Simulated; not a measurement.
# LaP (rocksalt): exact exchange against the cheap answer, part 3 of 3

How far do hybrid functionals move LaP (rocksalt) from its cheap description, and at what price?

DFT at several levels, plane waves, PAW. The steps go on from the part before.

## Step 5: PBE0 + D4

Contents of input.yaml:

```yaml
crystal:
  lattice:
    - [0.0, 3.0124996987, 3.0124996987]
    - [3.0124996987, 0.0, 3.0124996987]
    - [3.0124996987, 3.0124996987, 0.0]
  atoms:
    - { symbol: La, position: [0.5, 0.5, 0.5] }
    - { symbol: P, position: [0.0, 0.0, 0.0] }
basis:
  ecutwfc: 420
  ecutrho_ratio: 4
kpoints:
  mp_grid: { grid: [6, 6, 6] }
hamiltonian:
  xc: pbe0
  dispersion: d4
scf:
  occupations: { method: gaussian, width: 0.05 }
  n_extra_bands: 9
output:
  forces: true
  stress: true
  eigenvalues: true
  populations: true
  hubbard: { sites: [{ species: La, l: f }] }
  dos: { projected: true, de: 0.02 }
```

Started as:

```
dft run input.yaml --threads 4 --pin off --max-ram 6144MiB --backend cpu --events-out ev --progress --plain --runs-dir out
```

What it wrote:

```text
Warning: output.stress: scf.convergence.dr2_threshold = 1e-7 eV (the SCF's general default) is looser than the 2e-10 eV advised for a printed stress (1e-10 eV for each atom of the cell: 2). What an SCF threshold leaves in a stress goes as its square root, and in the free energy as the threshold itself, and one threshold admits the most on a small cell: of the crystals measured, under no hybrid functional and no lock of the moments, on runs that ended without the residual-converged pass, on stresses that held no estimate of that error, the worst erred by over 100 MPa in a component at 1e-7 eV an atom and by under 5 at 1e-10. Set scf.convergence.dr2_threshold to 2e-10 eV or tighter. The threshold is an SCF's pass mark: one that does not reach it within its budget of iterations ends unconverged, or closes short of it on a stop that the run arms, and scf.convergence.dr2_threshold's page says what that costs each kind of run
Warning: output.stress: scf.exx.energy_threshold = 1e-6 eV is looser than the 2e-8 eV advised for a stress under a hybrid functional (1e-8 eV for each atom of the cell: 2). Every SCF of the exchange loop can meet its threshold on dr2 while the loop round them stops early: no threshold on dr2 bounds what that leaves in the stress. Set scf.exx.energy_threshold to 2e-8 eV or tighter. The threshold is the loop's pass mark: a loop that does not reach it within its budget of cycles ends unconverged, and scf.exx.energy_threshold's page has the law
Warning: RAYON_NUM_THREADS=4 ignored (pool sized by the plan → 4); use --threads N
La: projections on atomic orbitals take those of the free atom [Kr 4d10] 4f0 5s2 5p6 5d1 6s2, of charge +0.00 (hamiltonian.pseudopotentials.projection_atoms); the dataset's partial waves leave at most 1.9e-5 of an orbital's norm unspanned inside its sphere
scf.n_extra_bands = 9 over 8 filled bands (N_el = 16.0): the run solves 17 bands
Engine: dft, aarch64-unknown-linux-gnu
Pseudopotentials: kind: paw
Pseudopotential: La, paw, valence charge 11, recommended cutoff 420 eV (normal), La.paw
Pseudopotential: P, paw, valence charge 5, recommended cutoff 420 eV (normal), P.paw
Functional definition: PBE0
  parameter a = 0.25
  parameter kappa = 0.804
  parameter beta = 0.06672455060314922
  exchange = (1 - a)*pbe_x(kappa = kappa, mu = beta*pi^2/3) + a*exact_x
  correlation = pbe_c(beta = beta)
Crystal: 2 atoms, lattice volume = 54.678 Å³
Basis set: ecut = 420 eV, 1067 PW (Γ), exchange–correlation on 60×60×60 points (8 copies of the dense FFT grid, shifted against one another)
Bands: 17, of which v1, the nominal top of the filled ones, is band 8 counted from 1 (7 counted from 0)
Symmetry: 48 space group operations
Space group: Fm-3m (ITA 225), of the structure as read, at distance tolerance 3.8e-5 Å
k-points: 16 of 216
Non-local potential: La, projectors of the file, l = 0: 3, l = 1: 2, l = 2: 2, l = 3: 3
Non-local potential: P, projectors of the file, l = 0: 2, l = 1: 2, l = 2: 2
PAW form: soft (Blöchl's): semilocal exchange-correlation on the pseudo side does not see the compensation charge
PAW frozen core: La, regenerated for the run's functional, and the local potential with it (the file was generated under x = pbe(κ = 0.804, μ = 0.2195149727645171), c = pbe(β = 0.06672455060314922))
PAW frozen core: P, regenerated for the run's functional, and the local potential with it (the file was generated under x = pbe(κ = 0.804, μ = 0.2195149727645171), c = pbe(β = 0.06672455060314922))
PAW one-centre angular grid: La, 590 points (default); XC on 64 Gauss nodes
PAW one-centre angular grid: P, 110 points (default); XC on 64 Gauss nodes
Initial density: superposition of atomic densities (neutral atoms: chi_scale 0, normalization atom), corrected by the library's trained network
Initial wavefunctions: pseudopotential atomic-orbital guess
Functional: x = pbe(κ = 0.804, μ = 0.2195149727645171), c = pbe(β = 0.06672455060314922), warm-up for x = 0.75 pbe(κ = 0.804, μ = 0.2195149727645171) + 0.25 exact, c = pbe(β = 0.06672455060314922)
SCF iter   1: F=—  HF=-7009.611743 eV  |F-HF|=—  |Δ(HF+E_count)|=         —  Δρ=1.22e-3  dr2=1.33e-3  ethr=1.77e-3  ⟨swp⟩=5.3  Hψ=1193  notcnv=0
preconditioner: auto → none  [insulator: Δε(μ)=0.173 eV  Ē_g=11.499 eV  σ=0.050 eV  W_gap=0.99  n_scr=14 (ndim 8)  ℏωp=18.8 eV  f_vac=0.000  D(μ)=0.03/eV (n_scr^D=0)]
SCF iter   2: F=—  HF=-7009.612068 eV  |F-HF|=—  |Δ(HF+E_count)|=   3.24e-4  Δρ=6.39e-4  dr2=4.08e-4  ethr=8.30e-6  ⟨swp⟩=4.4  Hψ=847  notcnv=0  defer=1
iter 3 solved again at ethr=7.40e-8 eV; its pass at ethr=2.55e-6 eV (dr2=1.18e-5 eV) is discarded
SCF iter   3: F=—  HF=-7009.611969 eV  |F-HF|=—  |Δ(HF+E_count)|=   9.82e-5  Δρ=2.14e-4  dr2=1.30e-5  ethr=7.40e-8  ⟨swp⟩=4.6  Hψ=994  notcnv=0
SCF iter   4: F=—  HF=-7009.611984 eV  |F-HF|=—  |Δ(HF+E_count)|=   1.44e-5  Δρ=5.96e-5  dr2=1.11e-6  ethr=7.40e-8  ⟨swp⟩=3.2  Hψ=542  notcnv=0
SCF iter   5: F=-7009.611986 eV  HF=-7009.611986 eV  |F-HF|=2.66e-8  |Δ(HF+E_count)|=   1.99e-6  Δρ=1.45e-5  dr2=7.72e-8  ethr=6.96e-9  ⟨swp⟩=3.5  Hψ=480  notcnv=0
SCF 1 converged in 5 iterations: F = -7009.611986 eV  dr2 = 7.72e-8
Initial density: handed on by an earlier stage of this run
Initial wavefunctions: those handed on with the density
Functional: x = 0.75 pbe(κ = 0.804, μ = 0.2195149727645171) + 0.25 exact, c = pbe(β = 0.06672455060314922)
Frozen-core exchange: fock
iter 1 solved again at ethr=1.83e-4 eV; its pass at ethr=1.00e-1 eV (dr2=2.92e-2 eV) is discarded
SCF iter   1: F=—  HF=-7013.935933 eV  |F-HF|=—  |Δ(HF+E_count)|=         —  Δρ=6.12e-3  dr2=5.00e-2  ethr=1.83e-4  ⟨swp⟩=6.9  Hψ=1658  notcnv=0
eigensolver tolerance schedule calibrated: the retry pair's looser diagonalisation under-reported the residual by θ = 0.36 (0.13/decade); ethr = c·dr2/N_el runs at the constant in force after the calibration composes with the one it found (an armed cap, an earlier calibration), c = 5.9e-2
preconditioner: auto → Kerker (q_TF=auto, 2.223 Å⁻¹)  [metal: Δε(μ)=0.044 eV  Ē_g=15.225 eV  σ=0.050 eV  W_gap=0.47  n_scr=14 (ndim 8)  ℏωp=18.8 eV  f_vac=0.000  D(μ)=0.52/eV (n_scr^D=0)]
SCF iter   2: F=—  HF=-7013.921501 eV  |F-HF|=—  |Δ(HF+E_count)|=   1.44e-2  Δρ=3.38e-3  dr2=1.83e-2  ethr=1.67e-4  ⟨swp⟩=4.4  Hψ=788  notcnv=0
preconditioner: auto → none  [insulator: Δε(μ)=0.090 eV  Ē_g=15.118 eV  σ=0.050 eV  W_gap=0.80  n_scr=14 (ndim 8)  ℏωp=18.8 eV  f_vac=0.000  D(μ)=0.28/eV (n_scr^D=0)]
SCF iter   3: F=—  HF=-7013.915335 eV  |F-HF|=—  |Δ(HF+E_count)|=   6.17e-3  Δρ=5.66e-4  dr2=2.07e-3  ethr=5.05e-5  ⟨swp⟩=4.8  Hψ=950  notcnv=0
[... 5 lines left out ...]
SCF iter   9: F=-7013.929074 eV  HF=-7013.929754 eV  |F-HF|=6.80e-4  |Δ(HF+E_count)|=   2.55e-3  Δρ=7.94e-4  dr2=9.43e-3  ethr=9.28e-10  ⟨swp⟩=6.6  Hψ=1236  notcnv=0
SCF iter  10: F=-7013.938915 eV  HF=-7013.939106 eV  |F-HF|=1.91e-4  |Δ(HF+E_count)|=   9.35e-3  Δρ=4.67e-4  dr2=2.91e-4  ethr=9.28e-10  ⟨swp⟩=7.1  Hψ=1341  notcnv=0
SCF iter  11: F=-7013.939102 eV  HF=-7013.939105 eV  |F-HF|=3.19e-6  |Δ(HF+E_count)|=   9.36e-7  Δρ=1.23e-4  dr2=3.80e-5  ethr=9.28e-10  ⟨swp⟩=6.0  Hψ=1239  notcnv=0
SCF iter  12: F=-7013.939020 eV  HF=-7013.939081 eV  |F-HF|=6.08e-5  |Δ(HF+E_count)|=   2.42e-5  Δρ=2.87e-4  dr2=1.66e-4  ethr=9.28e-10  ⟨swp⟩=5.9  Hψ=945  notcnv=0  recentre
SCF iter  13: F=-7013.939143 eV  HF=-7013.939144 eV  |F-HF|=6.78e-7  |Δ(HF+E_count)|=   6.33e-5  Δρ=3.16e-5  dr2=2.19e-6  ethr=9.28e-10  ⟨swp⟩=6.2  Hψ=1152  notcnv=0
SCF 2 stopped early in 13 iterations: F = -7013.939143 eV  dr2 = 2.19e-6
hybrid outer 1: dexx = +3.162e-2 eV, tail = 5.37e-5 eV
Frozen-core exchange: fock
SCF iter   1: F=—  HF=-7013.939276 eV  |F-HF|=—  |Δ(HF+E_count)|=         —  Δρ=4.36e-5  dr2=8.48e-7  ethr=1.68e-6  ⟨swp⟩=5.6  Hψ=756  notcnv=0
preconditioner: auto → none  [insulator: Δε(μ)=0.662 eV  Ē_g=14.967 eV  σ=0.050 eV  W_gap=1.00  n_scr=14 (ndim 8)  ℏωp=18.8 eV  f_vac=0.000  D(μ)=0.00/eV (n_scr^D=0)]
SCF iter   2: F=—  HF=-7013.939278 eV  |F-HF|=—  |Δ(HF+E_count)|=   1.73e-6  Δρ=2.83e-5  dr2=4.11e-7  ethr=4.76e-9  ⟨swp⟩=5.4  Hψ=704  notcnv=0
SCF iter   3: F=—  HF=-7013.939278 eV  |F-HF|=—  |Δ(HF+E_count)|=   1.66e-7  Δρ=1.67e-5  dr2=3.82e-7  ethr=2.50e-9  ⟨swp⟩=5.1  Hψ=629  notcnv=0
SCF iter   4: F=—  HF=-7013.939278 eV  |F-HF|=—  |Δ(HF+E_count)|=   1.71e-7  Δρ=5.17e-6  dr2=3.38e-8  ethr=2.25e-9  ⟨swp⟩=4.2  Hψ=477  notcnv=0  defer=6
SCF iter   5: F=-7013.939278 eV  HF=-7013.939278 eV  |F-HF|=1.02e-8  |Δ(HF+E_count)|=  8.27e-10  Δρ=3.07e-6  dr2=1.19e-8  ethr=2.04e-10  ⟨swp⟩=5.4  Hψ=784  notcnv=0
SCF 3 converged in 5 iterations: F = -7013.939278 eV  dr2 = 1.19e-8
  Residual-converged pass: ⟨swp⟩=3.2  Hψ=514  notcnv=0  max |occ|·‖R‖ = 2.3e-6 eV (tolerance 2.4e-6 eV)  dr2=1.20e-8  dr2_onsite=3.33e-10  max |Δocc| = 1.5e-29
hybrid outer 2: dexx = +1.499e-6 eV, tail = 6.70e-8 eV, Δε = 3.27e-3 eV (about 1.78e-4 eV left of the loop's levels)
at 5 of the mixer's solves, all of them in the SCFs whose states led to this one, it left a direction of its history that read negative out of its fit and stepped the other way along it
hybrid SCF converged: 2 outer / 18 inner (+5 warm-up), last move |dexx| = 1.50e-6 eV, tail = 6.70e-8 eV
Stability not checked: this state was not tested for a lower state beside it, because the functional holds exact exchange (a hybrid, or Hartree-Fock), whose exchange loop this test does not read (fock_operator; see scf.lower_state_search)
Free energy (F): -7013.939278 eV
Frozen-core exchange: fock
Harris-Foulkes:  -7013.939278 eV  (|F-HF|=1.02e-8)
Internal energy: -7013.939278 eV  (E = F + TS)
E sigma→0 (E₀):  -7013.939278 eV
Fermi energy:    8.947329 eV
--- Per-component energies (eV) ---
  E_band       = -65.197874
  E_kinetic    = 261.261030
  E_local      = -387.374066  (includes V_loc(G=0)·N_el)
  E_nonlocal   = 127.644160
  E_hartree    = 119.390395
  E_xc         = -156.087060
  E_vxc        = -162.168380  (∫ρ·V_xc dr)
  E_exx        = -36.440808  (= α·E_x^exact, valence–valence)
  E_paw        = -5998.262335  (= ΣΔE_a)
  E_vpaw       = -70.459223  (= ΣTr[D̂ρ^β])
  E_aug_tail   = 0.000003  (compensation charges beyond the density's cutoff)
  E_ewald      = -943.159522
  E_disp       = -0.664231  (pairwise vdW)
  E_core_change = -0.246845  (= ΣΔE_core)
  E_smearing   = -0.000000  (= −TS)
  E_closure    = 0.000001  (closes the sum)
  Σ components = -7013.939278   (vs F -7013.939278, Δ=0.00e0)
--- Forces (eV/Å), atoms counted from 1 ---
  atom   1  La     0.00000000     0.00000000     0.00000000
  atom   2  P     -0.00000000     0.00000000    -0.00000000
  max |Σ_I F_I| component: 5.88e-30 eV/Å
--- Stress (GPa, compression-positive) ---
       -0.964434       0.000000      -0.000000
        0.000000      -0.964434       0.000000
        0.000000      -0.000000      -0.964434
  P = ⅓ Tr σ = -0.9644 GPa (-9.644 kbar)
--- Band table (eV; the first three rows and the last of 16) ---
  k-point 0: bands = ["-26.0142", "-8.3798", "-8.3798", "-8.3798", "-2.0301", "8.6159", "8.6159", "8.6159", "11.4280", "11.4280", "11.4280", "12.2253", "12.2253", "13.8155", "14.0261", "14.7829", "14.7829"]
  k-point 1: bands = ["-26.0006", "-8.5989", "-8.3923", "-8.3923", "-1.6190", "7.3133", "7.7689", "7.7689", "11.6469", "11.9094", "11.9094", "13.3161", "13.3161", "14.2080", "14.7835", "14.7835", "14.7875"]
  k-point 2: bands = ["-25.9733", "-8.9878", "-8.4172", "-8.4172", "-0.7676", "5.5572", "6.7634", "6.7634", "12.2733", "13.0594", "13.0594", "14.3547", "14.3547", "14.6041", "14.7412", "14.7412", "14.7968"]
  k-point 15: bands = ["-25.9425", "-8.8596", "-8.6871", "-8.6496", "-1.2333", "6.8089", "7.0769", "7.3328", "11.1497", "13.4998", "14.2182", "14.4043", "14.4649", "14.4816", "14.6833", "15.1351", "15.2733"]
--- Löwdin populations: 2 sites ---
  site symbol       q [e]
     0     La     10.4546
     1      P      5.5110
  spilling = 0.002150 (of n_electrons = 16.000000)
--- Occupation matrices: 1 shell (Löwdin-built; ε = 2.00e-2, provisional) ---
  La0 f_4F: site group Oh (m-3m)
  La0 f_4F -      Tr n = 0.0679  λ = 0.001 0.006 0.006 0.006 0.016 0.016 0.016  [7× z3 0.14 (T1u 0.43) T1u(0.43)]
  Tr n, λ and their labels are of the run-group-symmetrised matrices; stabiliser: 96 of 96 elements of G0×{1,Θ} (closed), max defect 6.8e-17 at τ = 4.2e-3
```

It took 29 s on 4 threads of Arm Neoverse N1, shared host; peak memory 1.6 GiB.

Result: volume 27.339 Å³/atom, pressure -0.96 GPa, gap on the mesh 0.66 eV.

States per cell in windows of 1 eV (zero at the valence-band top), total and by projection:

```
from  to  total  P 3p  La 5d  La 4f
  -7  -6   0.00  0.00   0.00   0.00
  -6  -5   0.00  0.00   0.00   0.00
  -5  -4   0.00  0.00   0.00   0.00
  -4  -3   0.42  0.23   0.11   0.00
  -3  -2   1.48  0.90   0.35   0.02
  -2  -1   3.45  2.25   0.98   0.06
  -1   0   0.66  0.47   0.12   0.04
   0   1   0.00  0.00   0.00   0.00
   1   2   0.20  0.02   0.16   0.01
   2   3   0.70  0.08   0.50   0.07
   3   4   1.34  0.10   0.86   0.24
```

Below -7 eV the file holds 1.3 more states, down to its end at -10 eV.

The projection uses the shells of the potentials' files: it has no valence p orbitals on La, so such weight is missing from the shares.

## Step 6: All levels side by side

The summary covers parts 1 to 3.

| level | exact exchange | gap on the mesh (eV) | change of gap (eV) | pressure (GPa) | wall time | CPU time |
| --- | --- | --- | --- | --- | --- | --- |
| PBE | 0.00 | metal | 0 | 1.1 | 0.86 s | 2.3 s |
| HSE06 form (fraction 0.3) | 0.30 | 0.17 | +0.17 | 1.0 | 28 s | 98 s |
| HSE06 | 0.25 | 0.09 | +0.09 | 1.0 | 32 s | 1.7 min |
| PBE0 + D4 | 0.25 | 0.66 | +0.66 | -1.0 | 29 s | 1.7 min |

Changes count from PBE. Times are on 4 threads of Arm Neoverse N1, shared host; the hybrid runs also made densities of states.

Exact exchange opens a gap in 3 of 3 runs, where PBE gives a metal. The pressure spans -1.0 to 1.1 GPa, negative where a level wants a smaller cell on this coarse mesh, whose own error is in all of them. Levels with a dispersion term owe part of their pull to it. «metal» means no gap on the mesh; bands that overlap can still move apart without opening one. The median run with exact exchange took 44 times the CPU time of the cheap one. Gaps are over this coarse mesh alone, and total energies of different levels can't be compared. The program warned that the SCF threshold is loose for the stress of this hybrid run.
